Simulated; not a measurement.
# Sb started on a Zn site in zincblende ZnSe, 64 atoms, charge +3

The calculation used an electronic-structure code, DFT, PBEsol, PAW, plane waves.

Command:

```sh
dft run in.yaml --threads 8 --pin off --max-ram 118750MiB --runs-dir r --events-out ev --progress --plain --backend cuda --devices 0, --max-vram 170GiB
```

The input less its lattice and atoms:

```yaml
crystal:
  symmetry: { detect: false }
kpoints:
  mp_grid: { grid: [1, 1, 1], shift: [0.25, 0.25, 0.25] }
hamiltonian:
  xc: pbesol
total_charge: 3
scf:
  occupations: { method: fermi_dirac, width: 0.01 }
relax:
  f_tol: 0.03
  max_steps: 80
  escape_saddle: false
  adjacent_minimum: "off"
output:
  forces: true
  eigenvalues: true
  populations: true
  charged_corrections: { epsilon: 8.6 }
```

Start:

```
Zn Sb Se
1.0
    11.26675    0.00000    0.00000
     0.00000   11.26675    0.00000
     0.00000    0.00000   11.26675
Zn Sb Se
31 1 32
Direct
  0.99840 0.99825 0.00061
  0.99920 0.00045 0.49840
  0.99693 0.50404 0.00144
  0.99997 0.49932 0.50051
  0.49934 0.00196 0.99967
  0.50083 0.00375 0.49999
  0.50000 0.49826 0.00104
  0.24794 0.24957 0.99930
  0.24930 0.25231 0.50053
  0.24917 0.74834 0.99702
  0.25039 0.74987 0.49994
  0.75001 0.24965 0.00135
  0.75017 0.25121 0.49728
  0.75064 0.74899 0.00044
  0.74987 0.75342 0.49906
  0.24986 0.00047 0.24913
  0.24863 0.99895 0.75081
  0.24980 0.49928 0.25093
  0.24903 0.49985 0.74967
  0.74873 0.99882 0.24926
  0.75102 0.99923 0.75067
  0.74899 0.50052 0.24695
  0.75050 0.49810 0.75090
  0.00172 0.25124 0.24960
  0.99907 0.24842 0.75174
  0.00060 0.75145 0.24866
  0.00310 0.75019 0.75247
  0.49999 0.24930 0.25026
  0.49971 0.24934 0.75020
  0.50343 0.74500 0.24843
  0.49973 0.75025 0.75187
  0.49926 0.50001 0.49859
  0.12468 0.12542 0.12752
  0.12632 0.12373 0.62494
  0.12522 0.62779 0.12436
  0.12642 0.62974 0.62493
  0.62436 0.12311 0.12691
  0.62480 0.12564 0.62459
  0.62447 0.62552 0.12675
  0.62395 0.62329 0.62632
  0.37525 0.37530 0.12666
  0.37431 0.37748 0.62448
  0.37334 0.87268 0.12453
  0.37529 0.87563 0.62445
  0.87571 0.37566 0.12453
  0.87429 0.37553 0.62517
  0.87468 0.87243 0.12382
  0.87461 0.87509 0.62939
  0.37454 0.12388 0.37307
  0.37678 0.12299 0.87359
  0.37671 0.62389 0.37633
  0.37958 0.62598 0.87633
  0.87304 0.12689 0.37500
  0.87497 0.12777 0.87467
  0.87570 0.62483 0.37514
  0.87581 0.62689 0.87540
  0.12795 0.37532 0.37396
  0.12333 0.37509 0.87359
  0.12398 0.87577 0.37532
  0.12466 0.87543 0.87309
  0.62289 0.37733 0.37305
  0.62434 0.37652 0.87626
  0.62667 0.87513 0.37377
  0.62609 0.87430 0.87697
```

Steps:

```tsv
step	energy less the first (eV)	largest force component (eV/Å)
start	0.000	1.065
1	-1.220	0.305
2	-1.312	0.101
3	-1.324	0.052
4	-1.327	0.013
```

A structure on the way, about -1.22 eV from the start:

```
Zn Sb Se
1.0
    11.26675    0.00000    0.00000
     0.00000   11.26675    0.00000
     0.00000    0.00000   11.26675
Zn Sb Se
31 1 32
Direct
  0.99894 0.99902 0.00060
  0.00025 0.00035 0.49848
  0.99799 0.50192 0.00132
  0.99921 0.50030 0.50061
  0.49837 0.00136 0.00021
  0.50045 0.00291 0.50067
  0.49957 0.49888 0.99977
  0.24673 0.24852 0.99966
  0.24308 0.24520 0.49516
  0.24877 0.75033 0.99871
  0.24437 0.75623 0.50579
  0.75158 0.24852 0.00019
  0.75676 0.24468 0.50356
  0.75219 0.75204 0.00004
  0.75703 0.75921 0.49366
  0.24895 0.00059 0.24828
  0.24819 0.99901 0.75110
  0.24389 0.49372 0.24456
  0.24383 0.50464 0.75556
  0.74981 0.99902 0.24879
  0.75235 0.00008 0.75104
  0.75536 0.50577 0.24315
  0.75667 0.49375 0.75621
  0.00138 0.24867 0.24791
  0.99927 0.24771 0.75301
  0.00012 0.75188 0.24827
  0.00285 0.75175 0.75267
  0.49416 0.24369 0.24422
  0.50511 0.24343 0.75629
  0.50721 0.75350 0.24245
  0.49463 0.75660 0.75741
  0.50103 0.50189 0.50141
  0.12412 0.12382 0.12462
  0.12453 0.12438 0.62643
  0.12505 0.62673 0.12457
  0.12364 0.62646 0.62538
  0.62604 0.12401 0.12477
  0.62568 0.12431 0.62498
  0.62569 0.62540 0.12257
  0.63466 0.63458 0.63471
  0.37432 0.37446 0.12269
  0.36610 0.36722 0.63203
  0.37287 0.87406 0.12498
  0.37592 0.87701 0.62486
  0.87522 0.37370 0.12479
  0.87702 0.37470 0.62542
  0.87524 0.87517 0.12471
  0.87637 0.87611 0.62796
  0.37407 0.12283 0.37449
  0.37327 0.12390 0.87506
  0.36751 0.63288 0.36706
  0.37569 0.62523 0.87686
  0.87490 0.12486 0.37287
  0.87527 0.12513 0.87575
  0.87684 0.62531 0.37496
  0.87612 0.62723 0.87547
  0.12292 0.37502 0.37459
  0.12374 0.37428 0.87481
  0.12425 0.87543 0.37344
  0.12498 0.87618 0.87549
  0.63112 0.36750 0.36617
  0.62517 0.37512 0.87719
  0.62474 0.87709 0.37466
  0.62695 0.87665 0.87654
```

End:

```
Zn Sb Se
1.0
    11.26675    0.00000    0.00000
     0.00000   11.26675    0.00000
     0.00000    0.00000   11.26675
Zn Sb Se
31 1 32
Cartesian
  11.2649 0.0016 0.0021
  0.0058 0.0102 5.6239
  0.0046 5.6273 0.0087
  11.2661 5.6368 5.6363
  5.6225 0.0112 0.0073
  5.6329 0.0056 5.6366
  5.6341 5.6359 0.0022
  2.7925 2.7980 11.2568
  2.7266 2.7311 5.5219
  2.8074 8.4647 11.2639
  2.7353 8.5345 5.7228
  8.4641 2.8092 11.2649
  8.5328 2.7381 5.7237
  8.4667 8.4709 0.0125
  8.5535 8.5566 5.5425
  2.7962 11.2592 2.7945
  2.8065 11.2651 8.4632
  2.7288 5.5228 2.7294
  2.7367 5.7244 8.5298
  8.4615 11.2655 2.8078
  8.4684 0.0144 8.4678
  8.5315 5.7264 2.7354
  8.5504 5.5483 8.5505
  11.2598 2.7956 2.7945
  11.2654 2.8085 8.4659
  11.2663 8.4646 2.8069
  0.0166 8.4679 8.4683
  5.5212 2.7304 2.7283
  5.7270 2.7351 8.5343
  5.7247 8.5332 2.7347
  5.5456 8.5518 8.5514
  5.6571 5.6610 5.6575
  1.4012 1.4018 1.4002
  1.4091 1.4115 7.0530
  1.4107 7.0540 1.4100
  1.3858 7.0417 7.0396
  7.0523 1.4118 1.4096
  7.0420 1.3866 7.0405
  7.0407 7.0420 1.3840
  7.1450 7.1473 7.1427
  4.2142 4.2160 1.3698
  4.1513 4.1502 7.0804
  4.2135 9.8548 1.4037
  4.2261 9.8777 7.0413
  9.8539 4.2147 1.4049
  9.8765 4.2274 7.0423
  9.8616 9.8637 1.4110
  9.8751 9.8744 7.0643
  4.2141 1.3724 4.2155
  4.2119 1.4063 9.8533
  4.1490 7.0828 4.1487
  4.2262 7.0417 9.8762
  9.8531 1.4057 4.2124
  9.8622 1.4112 9.8632
  9.8767 7.0427 4.2262
  9.8730 7.0658 9.8732
  1.3685 4.2173 4.2155
  1.4022 4.2174 9.8543
  1.4036 9.8565 4.2132
  1.4092 9.8650 9.8639
  7.0800 4.1526 4.1499
  7.0413 4.2286 9.8773
  7.0383 9.8790 4.2274
  7.0619 9.8766 9.8737
```

The calculation finished and met its thresholds.

Time: 6.1 s of wall time on one NVIDIA GB200 with 8 processor threads, on a host shared with other runs; peak host memory 2.1 GiB.

(1) How much energy did the relaxation gain, and which atom moved most?

The one k point has no symmetry partners, which can distort the end along one axis.

## Answers

(1) 1.33 eV in 4 steps, from a start with small random displacements; atom 40 (Se) moved 0.19 Å, the median atom 0.03 Å (drift of the whole cell removed).
